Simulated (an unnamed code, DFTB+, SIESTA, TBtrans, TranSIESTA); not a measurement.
# C chain with one S atom in line: electron transport, part 4 of 6

Which level of theory is enough for the transmission of C chain with one S atom in line? The current runs along the third cell vector; the first and last atoms are layers of the leads.

SIESTA 5.4.2, TranSIESTA 5.4.2, TBtrans 5.4.2, the unnamed code and DFTB+ 25.1 with libNEGF; PBE, numerical atomic orbitals (DZP), PseudoDojo norm-conserving files converted to PSML; other levels are named step by step (the session's first sound run).

So far, transmission at the Fermi level: step 4 (T(E) at 0 V, case PBE, DZP) 1.79; step 5 (unnamed code, PBE, case plane waves) 1.82; step 7 (bias 0.3 V) 1.80.

## 9. Transmission and current under bias, case PBE, DZP, bias 0.6 V

This step: PBE, numerical atomic orbitals (DZP), PseudoDojo norm-conserving files converted to PSML; open system by non-equilibrium Green functions (TBtrans 5.4.2).

TBT.fdf reads:

```
TS.Voltage 0.6 eV
%block TBT.k
  1 0 0 0.0
  0 1 0 0.0
  0 0 1 0.0
%endblock TBT.k
%block TBT.Contour.line
  from -2.0125 eV to 2.0125 eV
  delta 0.025 eV
  method mid-rule
%endblock TBT.Contour.line
TBT.T.Bulk true
TBT.DOS.Gf true
TBT.T.Eig 3
TBT.Elecs.Eta 0.0001 eV
TBT.DOS.A true
TBT.Current.Orb true
%include DEV.fdf
```

Run with:

```bash
$ OMP_NUM_THREADS=1 tbtrans TBT.fdf > dzp.tbt0.6.out
```

The log of the run:

```text
[set-up: chosen lines alone; mixer, timer, moment and ruler lines and repeats of a warning are left out throughout]
                           *  WELCOME TO TBtrans  *
reinit: Reading from file TBT.fdf
reinit: System Label: DEV
tbt: Number of transport k-points = 1
tbt: Electronic temperature (reference)             =  300.0000 K
tbt: Voltage                                        =    0.6000 Volts
tbt:           >> Electrodes <<
tbt: >> Left
tbt:   Chemical shift                               =    0.300000 eV
tbt:   Electronic temperature                       =  300.000000 K
[...]
tbt:   Electronic temperature                       =  300.000000 K
tbt:   Electrode self-energy imaginary Eta          =  0.1000E-03 eV
ts:              >> TBtrans contour <<
 Left principal cell is perfect!
 Right principal cell is perfect!
Region (5): [A]-device
  [ 7 -- 11 ]
  [ 1 -- 6 ]
  [ 7 -- 10 ]
  [ 12 -- 17 ]
  [ 8 -- 11 ]
Region (2): [TRI] device region
tbt: Estimated file size of DEV.TBT.nc: 2.637 MB
[...]
Currents (ensure entire Fermi function window):
Left -> Right, V [V] / I [A]: 0.600000     V / 0.416688E-04 A
Left -> Right, V [V] / P [W]: 0.600000     V / -.125636E-04 W
```

Hardware: 1 MPI rank of Intel Xeon Platinum 8259CL at 2.50GHz (Skylake/Cascade Lake), shared host.

One spin; bias 0.6 V. The transmission by energy, zero at the mean Fermi level:

```csv
energy (eV),transmission
-2.000,1.94
-1.900,1.93
-1.800,1.93
-1.700,1.92
-1.600,1.92
-1.500,1.91
-1.400,1.90
-1.300,1.90
-1.200,1.89
-1.100,1.88
-1.000,1.87
-0.900,1.87
-0.800,1.86
-0.700,1.85
-0.600,1.84
-0.500,1.83
-0.400,1.83
-0.300,1.82
-0.200,1.81
-0.100,1.80
0.000,1.79
0.100,1.78
0.200,1.78
0.300,1.77
0.400,1.76
0.500,1.75
0.600,1.74
0.700,1.73
0.800,1.72
0.900,1.72
1.000,1.71
1.100,1.70
1.200,1.69
1.300,1.68
1.400,1.67
1.500,1.66
1.600,1.66
1.700,1.65
1.800,1.64
1.900,1.63
2.000,1.62
```

The current is 83.3 μA for both spins, so I/V is 1.79 G0. TBtrans prints one spin, half of that. It rests on the potential of the step before, which overshoots the leads' levels, so it shares that doubt.

## 10. The open system under bias, bias 0.9 V

This step: PBE, numerical atomic orbitals (DZP), PseudoDojo norm-conserving files converted to PSML; open system by non-equilibrium Green functions (TranSIESTA 5.4.2).

The bias moves on to 0.9 V from the last converged density.

DEV.fdf reads:

```
SystemLabel DEV
NumberOfAtoms 17
NumberOfSpecies 2
%block ChemicalSpeciesLabel
  1 6 C
  2 16 S
%endblock ChemicalSpeciesLabel
LatticeConstant 1.0 Ang
%block LatticeVectors
  9.000000 0.000000 0.000000
  0.000000 9.000000 0.000000
  0.000000 0.000000 22.474600
%endblock LatticeVectors
AtomicCoordinatesFormat Ang
%block AtomicCoordinatesAndAtomicSpecies
  4.500000 4.500000 0.640000 1
  4.500000 4.500000 1.920000 1
  4.500000 4.500000 3.200000 1
  4.500000 4.500000 4.480000 1
  4.500000 4.500000 5.760000 1
  4.500000 4.500000 7.040000 1
  4.500000 4.500000 8.320000 1
  4.500000 4.500000 9.600000 1
  4.500000 4.500000 11.237300 2
  4.500000 4.500000 12.874600 1
  4.500000 4.500000 14.154600 1
  4.500000 4.500000 15.434600 1
  4.500000 4.500000 16.714600 1
  4.500000 4.500000 17.994600 1
  4.500000 4.500000 19.274600 1
  4.500000 4.500000 20.554600 1
  4.500000 4.500000 21.834600 1
%endblock AtomicCoordinatesAndAtomicSpecies
XC.Functional GGA
XC.Authors PBE
PAO.BasisSize DZP
PAO.EnergyShift 0.01 Ry
PAO.SplitNorm 0.15
Mesh.Cutoff 250 Ry
ElectronicTemperature 300 K
Spin non-polarized
MaxSCFIterations 120
SCF.MustConverge true
SCF.DM.Tolerance 0.002
SCF.H.Tolerance 0.03 eV
TS.SCF.DM.Tolerance 0.0001
TS.SCF.H.Tolerance 3.675e-04 Ry
SCF.Mixer.Method Pulay
SCF.Mixer.Weight 0.1
SCF.Mixer.History 4
WriteMullikenPop 1
%block kgrid.MonkhorstPack
  1 0 0 0.0
  0 1 0 0.0
  0 0 7 0.0
%endblock kgrid.MonkhorstPack
%block TS.Elecs
  Left
  Right
%endblock TS.Elecs
%block TS.Elec.Left
  HS ELEC.TSHS
  chemical-potential Left
  semi-inf-direction -A3
  electrode-position 1
  bulk true
  Eta 0.0001 eV
  Out-of-core true
  tbt.Out-of-core false
%endblock TS.Elec.Left
%block TS.Elec.Right
  HS ELEC.TSHS
  chemical-potential Right
  semi-inf-direction +A3
  electrode-position end -1
  bulk true
  Eta 0.0001 eV
  Out-of-core true
  tbt.Out-of-core false
%endblock TS.Elec.Right
%block TS.ChemPots
  Left
  Right
%endblock TS.ChemPots
%block TS.ChemPot.Left
  mu V/2
  contour.eq
    begin
      C-Left
      T-Left
    end
%endblock TS.ChemPot.Left
%block TS.Contour.C-Left
  part circle
  from -40.0 eV + V/2 to -10 kT + V/2
  points 25
  method g-legendre
%endblock TS.Contour.C-Left
%block TS.Contour.T-Left
  part tail
  from prev to inf
  points 10
  method g-fermi
%endblock TS.Contour.T-Left
%block TS.ChemPot.Right
  mu -V/2
  contour.eq
    begin
      C-Right
      T-Right
    end
%endblock TS.ChemPot.Right
%block TS.Contour.C-Right
  part circle
  from -40.0 eV - V/2 to -10 kT - V/2
  points 25
  method g-legendre
%endblock TS.Contour.C-Right
%block TS.Contour.T-Right
  part tail
  from prev to inf
  points 10
  method g-fermi
%endblock TS.Contour.T-Right
TS.Elecs.Neglect.Principal true
TS.Contours.Eq.Pole 2.5 eV
%block TS.Contours.nEq
  neq
%endblock TS.Contours.nEq
%block TS.Contour.nEq.neq
  part line
  from -|V|/2 - 5 kT to |V|/2 + 5 kT
  delta 0.02 eV
  method mid-rule
%endblock TS.Contour.nEq.neq
Diag.ParallelOverK true
SaveElectrostaticPotential true
DM.UseSaveDM true
SolutionMethod transiesta
TS.Voltage 0.9 eV
TS.SCF.dQ.Converge false
TS.Contours.nEq.Eta 0.005 eV
```

Run with:

```bash
$ OMP_NUM_THREADS=1 siesta DEV.fdf > dzp.scf0.9.out
```

The log of the run:

```text
[...]
initatomlists: Number of atoms, orbitals, and projectors:     17   221   146
siesta: k-grid: Number of k-points = 4
ts: Voltage                                         =    0.9000 Volts
Attempting to read DM, EDM from TSDE file... Succeeded...
InitMesh: MESH = 90 x 90 x 216 = 1749600
[...]
iscf     Eharris(eV)        E_KS(eV)     FreeEng(eV)     dDmax    Ef(eV) dHmax(eV)
[...]
ts-scf:   34    -4122.608842    -4122.599145    -4122.599145  0.000478 -4.876561  0.001348
ts-q:    20.298    22.426     1.622    22.426     1.622  0.115E-01
[...]
ts-q:    20.297    22.426     1.622    22.426     1.622  0.109E-01
ts-scf:   37    -4122.599291    -4122.599192    -4122.599192  0.000074 -4.876561  0.000368
[...]
SCF Convergence by DM+H criterion
max |DM_out - DM_in|         :     0.0000741375
max |H_out - H_in|      (eV) :     0.0003679875
     Q(TS) - Q(dev)          :     0.0109322530
SCF cycle converged after 37 iterations
Total charge                  [Q]  :     70.01093
Excess charge                [dQ]  :  1.09323E-02
siesta:         Total =   -2892.944058
siesta:         Fermi =      -4.876561
dhscf: Vacuum level (max, mean) =    0.347403   -0.138240 eV
Job completed
```

Electrostatic, mean over the points within 1.5 Å of the atoms' projections. The potential energy less that at 0 V, bias 0.9 V by z:

```csv
z (Å),"potential energy less that at 0 V, bias 0.9 V (eV)"
0,0.450
1,0.429
2,0.410
3,0.394
4,0.382
5,0.379
6,0.398
7,0.436
8,0.363
9,0.313
10,0.805
11,0.394
12,0.201
13,-0.251
14,-0.278
15,-0.441
16,-0.403
17,-0.363
18,-0.363
19,-0.379
20,-0.400
21,-0.422
22,-0.444
```

The open region is not held to a fixed charge; it ends 0.011 electron over neutrality, which is small. The potential overshoots the leads' levels inside the junction.

## 11. Transmission and current under bias, case PBE, DZP, bias 0.9 V

This step: PBE, numerical atomic orbitals (DZP), PseudoDojo norm-conserving files converted to PSML; open system by non-equilibrium Green functions (TBtrans 5.4.2).

Edit TBT.fdf of step 9 so:

```diff
@@ -1,2 +1,2 @@
-TS.Voltage 0.6 eV
+TS.Voltage 0.9 eV
 %block TBT.k
```

Run with:

```bash
$ OMP_NUM_THREADS=1 tbtrans TBT.fdf > dzp.tbt0.9.out
```

The log of the run:

```text
[set-up: chosen lines alone; mixer, timer, moment and ruler lines and repeats of a warning are left out throughout]
                           *  WELCOME TO TBtrans  *
reinit: Reading from file TBT.fdf
reinit: System Label: DEV
tbt: Number of transport k-points = 1
tbt: Electronic temperature (reference)             =  300.0000 K
tbt: Voltage                                        =    0.9000 Volts
tbt:           >> Electrodes <<
tbt: >> Left
tbt:   Chemical shift                               =    0.450000 eV
tbt:   Electronic temperature                       =  300.000000 K
[...]
tbt:   Electronic temperature                       =  300.000000 K
tbt:   Electrode self-energy imaginary Eta          =  0.1000E-03 eV
ts:              >> TBtrans contour <<
 Left principal cell is perfect!
 Right principal cell is perfect!
Region (5): [A]-device
  [ 7 -- 11 ]
  [ 1 -- 6 ]
  [ 7 -- 10 ]
  [ 12 -- 17 ]
  [ 8 -- 11 ]
Region (2): [TRI] device region
tbt: Estimated file size of DEV.TBT.nc: 2.637 MB
[...]
Currents (ensure entire Fermi function window):
Left -> Right, V [V] / I [A]: 0.900000     V / 0.624366E-04 A
Left -> Right, V [V] / P [W]: 0.900000     V / -.283052E-04 W
```

Hardware: 1 MPI rank.

One spin; bias 0.9 V. Table of transmission by energy, zero at the mean Fermi level:

```csv
energy (eV),transmission
-2.000,1.94
-1.800,1.93
-1.600,1.92
-1.400,1.90
-1.200,1.89
-1.000,1.87
-0.800,1.86
-0.600,1.84
-0.400,1.82
-0.200,1.81
0.000,1.79
0.200,1.77
0.400,1.76
0.600,1.74
0.800,1.72
1.000,1.70
1.200,1.69
1.400,1.67
1.600,1.66
1.800,1.64
2.000,1.62
```

The current is 125 μA for both spins, so I/V is 1.79 G0. TBtrans prints one spin, half of that. It rests on the potential of the step before, which overshoots the leads' levels, so it shares that doubt.

## 12. The I-V curve, case PBE, DZP

This step: PBE, numerical atomic orbitals (DZP), PseudoDojo norm-conserving files converted to PSML; open system by non-equilibrium Green functions (SIESTA post-processed).

The currents of all voltages are gathered, beside the estimate that a fixed zero-bias T(E) would give.

The current through one cell, both spins by bias:

```csv
bias (V),self-consistent (μA),from the zero-bias transmission (μA)
0.000,0,0
0.300,41.7,41.6
0.600,83.3,83.2
0.900,125,125
```

## 13. The junction at zero bias, case basis SZP

This step: PBE, numerical atomic orbitals (SZP), PseudoDojo norm-conserving files converted to PSML; open system by non-equilibrium Green functions (TranSIESTA 5.4.2).

Changed here: basis SZP. A smaller basis is cheaper as a rule and a larger one more complete; the conductance shows what that is worth. The electrode was run again at this level first.

Edit DEV.fdf of step 10 so:

```diff
@@ -35,3 +35,3 @@
 XC.Authors PBE
-PAO.BasisSize DZP
+PAO.BasisSize SZP
 PAO.EnergyShift 0.01 Ry
@@ -41,3 +41,3 @@
 Spin non-polarized
-MaxSCFIterations 120
+MaxSCFIterations 200
 SCF.MustConverge true
@@ -46,6 +46,6 @@
 TS.SCF.DM.Tolerance 0.0001
-TS.SCF.H.Tolerance 3.675e-04 Ry
+TS.SCF.H.Tolerance 2.205e-04 Ry
 SCF.Mixer.Method Pulay
 SCF.Mixer.Weight 0.1
-SCF.Mixer.History 4
+SCF.Mixer.History 10
 WriteMullikenPop 1
@@ -139,3 +139,3 @@
 SolutionMethod transiesta
-TS.Voltage 0.9 eV
+TS.Voltage 0 eV
 TS.SCF.dQ.Converge false
```

Run with:

```bash
$ OMP_NUM_THREADS=1 siesta DEV.fdf > szp.scf0.out
```

The log of the run:

```text
[...]
initatomlists: Number of atoms, orbitals, and projectors:     17   153   146
siesta: k-grid: Number of k-points = 4
ts: Voltage                                         =    0.0000 Volts
Attempting to read DM, EDM from TSDE file... Failed...
Attempting to read DM from file... Failed...
InitMesh: MESH = 90 x 90 x 216 = 1749600
[...]
iscf     Eharris(eV)        E_KS(eV)     FreeEng(eV)     dDmax    Ef(eV) dHmax(eV)
[...]
ts-scf:   11    -4021.403395    -4021.400691    -4021.400691  0.000260 -7.141180  0.001887
[...]
ts-q:    20.850    22.895     1.115    22.895     1.115  0.179E-02
ts-scf:   14    -4021.399486    -4021.399831    -4021.399831  0.000031 -7.141180  0.000515
[...]
SCF Convergence by DM+H criterion
max |DM_out - DM_in|         :     0.0000312073
max |H_out - H_in|      (eV) :     0.0005147006
     Q(TS) - Q(dev)          :     0.0017948040
SCF cycle converged after 14 iterations
Total charge                  [Q]  :     70.00179
Excess charge                [dQ]  :  1.79480E-03
siesta:         Total =   -2873.597384
siesta:         Fermi =      -7.141180
dhscf: Vacuum level (max, mean) =    0.033760   -0.117944 eV
Job completed
```

This step gave:

* orbitals: 153
* excess charge of the open region: 0.00179 e

The open region is not held to a fixed charge; it ends 0.0018 electron over neutrality, which is small.

## 14. T(E) at 0 V, case basis SZP

This step: PBE, numerical atomic orbitals (SZP), PseudoDojo norm-conserving files converted to PSML; open system by non-equilibrium Green functions (TBtrans 5.4.2).

Edit TBT.fdf of step 11 so:

```diff
@@ -1,2 +1,2 @@
-TS.Voltage 0.9 eV
+TS.Voltage 0 eV
 %block TBT.k
```

Run with:

```bash
$ OMP_NUM_THREADS=1 tbtrans TBT.fdf > szp.tbt0.out
```

The log of the run:

```text
[set-up: chosen lines alone; mixer, timer, moment and ruler lines and repeats of a warning are left out throughout]
                           *  WELCOME TO TBtrans  *
reinit: Reading from file TBT.fdf
reinit: System Label: DEV
tbt: Number of transport k-points = 1
tbt: Electronic temperature (reference)             =  300.0000 K
tbt: No applied bias
tbt:           >> Electrodes <<
tbt: >> Left
tbt:   Chemical shift                               =    0.000000 eV
tbt:   Electronic temperature                       =  300.000000 K
[...]
tbt:   Electronic temperature                       =  300.000000 K
tbt:   Electrode self-energy imaginary Eta          =  0.1000E-03 eV
ts:              >> TBtrans contour <<
 Left principal cell is perfect!
 Right principal cell is perfect!
Region (5): [A]-device
  [ 7 -- 11 ]
  [ 1 -- 6 ]
  [ 7 -- 10 ]
  [ 12 -- 17 ]
  [ 8 -- 11 ]
Region (2): [TRI] device region
tbt: Estimated file size of DEV.TBT.nc: 1.381 MB
[...]
Currents (ensure entire Fermi function window):
Left -> Right, V [V] / I [A]:  0.00000     V /  0.00000     A
Left -> Right, V [V] / P [W]:  0.00000     V /  0.00000     W
```

Hardware: 1 MPI rank.

One spin. Transmission against energy, zero at the Fermi level:

```csv
energy (eV),transmission
-2.000,1.95
-1.800,1.94
-1.600,1.93
-1.400,1.91
-1.200,1.90
-1.000,1.89
-0.800,1.87
-0.600,1.86
-0.400,1.84
-0.200,1.83
0.000,1.81
0.200,1.79
0.400,1.77
0.600,1.76
0.800,1.74
1.000,1.72
1.200,1.70
1.400,1.68
1.600,1.66
1.800,1.64
2.000,1.62
```

The conductance is 1.81 G0, 1.1 % over that of the case PBE, DZP. The largest eigenchannels at the Fermi level pass 0.90 and 0.90.

## 15. The source contact, case DFTB, mio

This step: DFTB with the mio-1-1 Slater-Koster set, self-consistent charges, non-equilibrium Green functions with a Poisson solver (DFTB+ 25.1 with libNEGF).

Changed here: DFTB, mio. A cheaper Hamiltonian on the same geometry shows what the approximation costs. DFTB+ wants the junction with two more principal layers on either side as contacts, as in geo.gen. Each contact's Hamiltonian, charges and Fermi level come from a bulk run of its two layers; for a wire the k-points stand on the first axis by the program's rule. The drain runs alike.

dftb_in.hsd reads:

```
Geometry = GenFormat {
  <<< "geo.gen"
}
Transport {
  Device {
    AtomRange = 1 17
    FirstLayerAtoms = 1 7 12
  }
  Contact {
    Id = "source"
    AtomRange = 18 29
  }
  Contact {
    Id = "drain"
    AtomRange = 30 41
  }
  Task = ContactHamiltonian {
    ContactId = "source"
  }
}
Hamiltonian = DFTB {
  SCC = Yes
  SccTolerance = 1e-05
  MaxSccIterations = 250
  Mixer = Broyden {
    MixingParameter = 0.05
  }
  SlaterKosterFiles = Type2FileNames {
    Prefix = "skf/"
    Separator = "-"
    Suffix = ".skf"
  }
  MaxAngularMomentum {
    C = "p"
    S = "d"
  }
  TruncateSKRange = {
    SKMaxDistance [Angstrom] = 5.76
    HardCutoff = Yes
  }
  Filling = Fermi {
    Temperature [K] = 300
  }
  KPointsAndWeights = SupercellFolding {
    24 0 0
    0 1 0
    0 0 1
    0.5 0.0 0.0
  }
}
ParserOptions {
  ParserVersion = 14
}
```

geo.gen reads:

```
41 C
  C S
   1 1     4.500000     4.500000     0.640000
   2 1     4.500000     4.500000     1.920000
   3 1     4.500000     4.500000     3.200000
   4 1     4.500000     4.500000     4.480000
   5 1     4.500000     4.500000     5.760000
   6 1     4.500000     4.500000     7.040000
   7 1     4.500000     4.500000     8.320000
   8 1     4.500000     4.500000     9.600000
   9 2     4.500000     4.500000    11.237300
  10 1     4.500000     4.500000    12.874600
  11 1     4.500000     4.500000    14.154600
  12 1     4.500000     4.500000    15.434600
  13 1     4.500000     4.500000    16.714600
  14 1     4.500000     4.500000    17.994600
  15 1     4.500000     4.500000    19.274600
  16 1     4.500000     4.500000    20.554600
  17 1     4.500000     4.500000    21.834600
  18 1     4.500000     4.500000    -7.040000
  19 1     4.500000     4.500000    -5.760000
  20 1     4.500000     4.500000    -4.480000
  21 1     4.500000     4.500000    -3.200000
  22 1     4.500000     4.500000    -1.920000
  23 1     4.500000     4.500000    -0.640000
  24 1     4.500000     4.500000   -14.720000
  25 1     4.500000     4.500000   -13.440000
  26 1     4.500000     4.500000   -12.160000
  27 1     4.500000     4.500000   -10.880000
  28 1     4.500000     4.500000    -9.600000
  29 1     4.500000     4.500000    -8.320000
  30 1     4.500000     4.500000    23.114600
  31 1     4.500000     4.500000    24.394600
  32 1     4.500000     4.500000    25.674600
  33 1     4.500000     4.500000    26.954600
  34 1     4.500000     4.500000    28.234600
  35 1     4.500000     4.500000    29.514600
  36 1     4.500000     4.500000    30.794600
  37 1     4.500000     4.500000    32.074600
  38 1     4.500000     4.500000    33.354600
  39 1     4.500000     4.500000    34.634600
  40 1     4.500000     4.500000    35.914600
  41 1     4.500000     4.500000    37.194600
```

Run with:

```bash
$ OMP_NUM_THREADS=1 dftb+ > mio11.source.out
```

The log of the run:

```text
|  DFTB+ development version (commit: a23bfb2)
[...]
WARNING!
-> Artificially truncating the SK table, this is normally a bad idea!
[...]
WARNING!
-> Dipole printed for extended system : value printed is not well defined
[...]
Mode:                        Static calculation
Self consistent charges:     Yes
SCC-tolerance:                 0.100000E-04
Max. scc iterations:                    250
[...]
Electronic solver:           Relatively robust
Mixer:                       Broyden mixer
[...]
Included shells:             C:  s, p
                             S:  s, p, d
[...]
***  Geometry step: 0
 iSCC Total electronic   Diff electronic      SCC error
[...]
1   -0.21738390E+02    0.00000000E+00    0.13322676E-13
Total Energy:                      -20.2736049057 H         -551.6729 eV
Extrapolated to 0K:                -20.2736692847 H         -551.6746 eV
Total Mermin free energy:          -20.2737336637 H         -551.6764 eV
[...]
shiftcont_source.bin written to file
```

Numbers from this step:

- Fermi energy: -4.966 eV

[end of part 4 of 6]

[Logs are printed without paths, hosts, clocks, repeated set-up lines and the standing remarks that a program may print on its own settings, such as how far it seeks lower states.]

[Hosts, paths, dates, database ids (printed as entryN), source tags and the programs' standing remarks are cut or masked in the printed files.]

[The hand estimate by Mott's formula is printed only where it lies within 25 % of the full integral.]
